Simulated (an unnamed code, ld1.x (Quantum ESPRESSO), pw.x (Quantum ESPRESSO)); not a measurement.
**Equation-of-state test of one TM potential (lithium)**

Li, norm-conserving Troullier–Martins (Kleinman–Bylander form), made with ld1.x (Quantum ESPRESSO) 7.5 (PBE, scalar-relativistic). Core [He], reference 2s0.5 2p0.5. Waves: 2s (bound): rc 2.35 bohr; 2p (bound): rc 4.20 bohr. Local part: all-electron potential smoothed inside 2.40 bohr (lloc = -1). Core correction: a·sin(br)/r model core inside 1.45 bohr.

Crystal test: fcc Li in pw.x 7.5, no spin, 13³ k-points, Fermi–Dirac smearing 0.01 Ry, cutoffs 50/200 Ry. The reference is all-electron LAPW (unnamed code) with the same functional, mesh and smearing; V0 and B0 come from Birch–Murnaghan fits to the pressures at five volumes. Errors are pseudo minus all-electron; Δ is the rms difference of the E(V) curves that follow from these fits, minima aligned, over ±6 % about the mean V0. Mesh and smearing are coarse, so the numbers serve the comparison and aren't converged zero-temperature values; the lattice is a test structure that the element need not adopt.

All-electron: a0 = 4.329 Å (V0 = 20.28 Å³/atom), B0 = 13.7 GPa.

How far does the potential miss the all-electron equation of state?

mean pressure error (GPa): -0.67. The pressure does not cross zero within the volumes sampled, so no fit is given. The largest radius (4.20 bohr) exceeds half the bond length (2.90 bohr), so the spheres overlap, which is one possible source of error among others. This is a poor potential for the solid.

| V (Å³/atom) | P all-electron (GPa) | P pseudo (GPa) |
| --- | --- | --- |
| 19.331 | 0.71 | -0.10 |
| 19.839 | 0.31 | -0.42 |
| 20.348 | -0.05 | -0.70 |
| 20.857 | -0.37 | -0.96 |
| 21.365 | -0.66 | -1.19 |

At the middle volume, how do free energy and pressure move when the wave cutoff is lowered (ecutrho kept at four times it)?

| cutoff (Ry) | shift of F (meV/atom) | shift of P (GPa) |
| --- | --- | --- |
| 22 | +1.1 | +0.01 |
| 30 | +0.5 | +0.00 |
| 40 | +0.2 | -0.00 |

The run at the middle volume (84 k-points, 4 iterations) took about 4 s on one core of a shared host (Intel(R) Xeon(R) Platinum 8488C, 192 threads, 744 GiB, load 54).
